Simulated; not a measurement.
All-electron LAPW under PBE, scalar-relativistic, energies extrapolated to zero smearing. Slabs are 1×1 cells cut from bulk crystals relaxed on PAW files, with atoms then relaxed, 16 to 20 Å of vacuum, a dipole correction, k spacings of 0.16 to 0.26 Å⁻¹ and smearing of 0.02 to 0.1 eV, without spin–orbit coupling or spin polarisation. The bulk type named needn't be the stable one, and no reconstruction is allowed.

Question: Order these slabs by surface energy, lowest first.
A. diamond C (100), 6 layers
B. diamond C (111), 6 layers
C. diamond C (100), 4 layers
D. diamond C (110), 3 layers
E. diamond C (111), 4 layers

Answer: B (-0.86 J/m²), E (-0.57 J/m²), D (5.07 J/m²), C (7.53 J/m²), A (8.36 J/m²).

Cost: 15 timed runs behind this took 7.2 s to 2.6 min of wall time each (median 32 s), on 1 to 2 threads of various AMD EPYC, Arm Neoverse and Intel Xeon processors. Shared hosts; development build.
